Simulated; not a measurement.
A run on TiSn3O8 on the sites of tetragonal HfO2 (relaxed group Pmm2) (no longer in that coordination) left the output below. Cell and atoms come from a relaxation with r2SCAN.

The cell given to it:
```xyz
12
Lattice="3.3711 0.0000 0.0000 0.0000 7.2889 0.0000 0.0000 0.0000 5.3998" Properties=species:S:1:pos:R:3 pbc="T T T"
Sn    1.6855    1.8351    2.6050
Sn    0.0000    0.0000    0.0590
O     1.6855    0.0000    1.6934
O     0.0000    1.8657    0.9257
O     0.0000    1.9141    3.6610
O     1.6855    0.0000    4.3931
Sn    1.6855    5.4538    2.6050
Ti    0.0000    3.6445    0.0679
O     1.6855    3.6445    1.7495
O     0.0000    5.4233    0.9257
O     0.0000    5.3749    3.6610
O     1.6855    3.6445    4.6529
```

Abridged output:
```
Pseudopotential: Sn, paw, valence charge 14, recommended cutoff 500 eV
Pseudopotential: O, paw, valence charge 6, recommended cutoff 500 eV
Pseudopotential: Ti, paw, valence charge 12, recommended cutoff 500 eV
Crystal: 12 atoms, lattice volume = 132.683 Å³
Basis set: ecut = 500 eV, 3381 PW (Γ)
Bands: 63, of which v1, the nominal top of the filled ones, is band 51 counted from 1 (50 counted from 0)
Symmetry: 4 space group operations
k-points: 52 of 96 (irreducible under 1 space group operation, time reversal used)
preconditioner: auto → Resta (q_TF=auto, 2.611 Å⁻¹)  ε∞=4.1  [insulator: Δε(μ)=2.580 eV  ℏωp=31.3 eV]
SCF converged after 12 iterations
Free energy (F): -25172.945783 eV
Fermi energy:    9.833490 eV
--- Band table (eV; the first three rows and the last of 52) ---
  k-point 0: bands = […, 8.6794, 8.8426, 9.1827, 9.3986, 9.5090, 9.7591, 12.3519, 13.2874, 13.4965, 14.4319, …]
  k-point 1: bands = […, 8.5423, 8.8077, 8.9022, 9.0854, 9.4161, 9.7964, 13.1535, 13.3233, 13.5050, 14.5051, …]
  k-point 2: bands = […, 8.4398, 8.4438, 8.6220, 8.8448, 9.4335, 9.8335, 13.3579, 13.4366, 14.1504, 14.5496, …]
  k-point 51: bands = […, 8.6447, 8.8626, 8.9515, 9.1456, 9.1562, 9.3295, 13.2308, 13.9447, 14.1744, 14.2197, …]
--- Dielectric response (ions clamped): 3 representative field directions + reference, inside a basis on a mesh of 96 k-points ---
  ε∞ (high-frequency dielectric tensor):
        5.649478     0.000000     0.000000
        0.000000     5.049375     0.000000
        0.000000     0.000000     4.734541
  Born effective charges Z* (e; rows j = field, columns β = displacement):
    site 0:
         4.37088    0.00000    0.00000
         0.00000    4.27261   -0.24773
         0.00000   -0.11980    4.55581
    site 1:
         4.44147    0.00000    0.00000
         0.00000    4.90940    0.00000
         0.00000    0.00000    4.21931
    site 2:
        -1.96642    0.00000    0.00000
         0.00000   -2.94002    0.00000
         0.00000    0.00000   -2.31877
    site 3:
        -1.82870    0.00000    0.00000
         0.00000   -3.28725    0.40601
         0.00000    0.37725   -2.10331
    site 4:
        -2.48405    0.00000    0.00000
         0.00000   -1.76772   -0.04448
         0.00000   -0.08483   -2.30880
    site 5:
        -2.42229    0.00000    0.00000
         0.00000   -1.90858    0.00000
         0.00000    0.00000   -2.20197
    site 6:
         4.37088    0.00000    0.00000
         0.00000    4.27261    0.24773
         0.00000    0.11980    4.55581
    site 7:
         7.53022    0.00000    0.00000
         0.00000    5.13380    0.00000
         0.00000    0.00000    3.77802
    site 8:
        -2.14193    0.00000    0.00000
         0.00000   -2.30425    0.00000
         0.00000    0.00000   -1.98227
    site 9:
        -1.82870    0.00000    0.00000
         0.00000   -3.28725   -0.40601
         0.00000   -0.37725   -2.10331
    site 10:
        -2.48405    0.00000    0.00000
         0.00000   -1.76772    0.04448
         0.00000    0.08483   -2.30880
    site 11:
        -5.55733    0.00000    0.00000
         0.00000   -1.32564    0.00000
         0.00000    0.00000   -1.78173
  ε∞ is read to err by 2.6e-2, Z* by 6.4e-2 e
```

Question: Write the input file that gave this output.

Answer:
```yaml
crystal:
  # lattice and atoms as above
kpoints:
  mp_grid: { grid: [6, 4, 4] }
hamiltonian:
  xc: r2scan
scf:
  occupations: { method: fixed }
dielectric: {}
```
The cutoff of 500 eV is the one that these potentials recommend for a meta-GGA. There is no exchange loop, so no exact exchange. A response with clamped ions alone is the dielectric block. Close relatives of this functional can't be ruled out from these lines alone. Not every key shows in the log; this is the file that was used, less any keys that only write grids.

It took 71 s on 1 × NVIDIA H100 80GB HBM3 with 2 threads of AMD EPYC 7R13 Processor (Zen 3), with other jobs on the host, load about 0.7 per core; peak host memory 3.8 GiB.

No spin polarisation. The prototype was imposed, so other structures may be more stable.

Spin-orbit coupling is left out, which matters wherever the heavy atoms make up the band edges.

For a response run the program warns that the ground state's bands aren't all converged, so ε∞ carries an extra error.
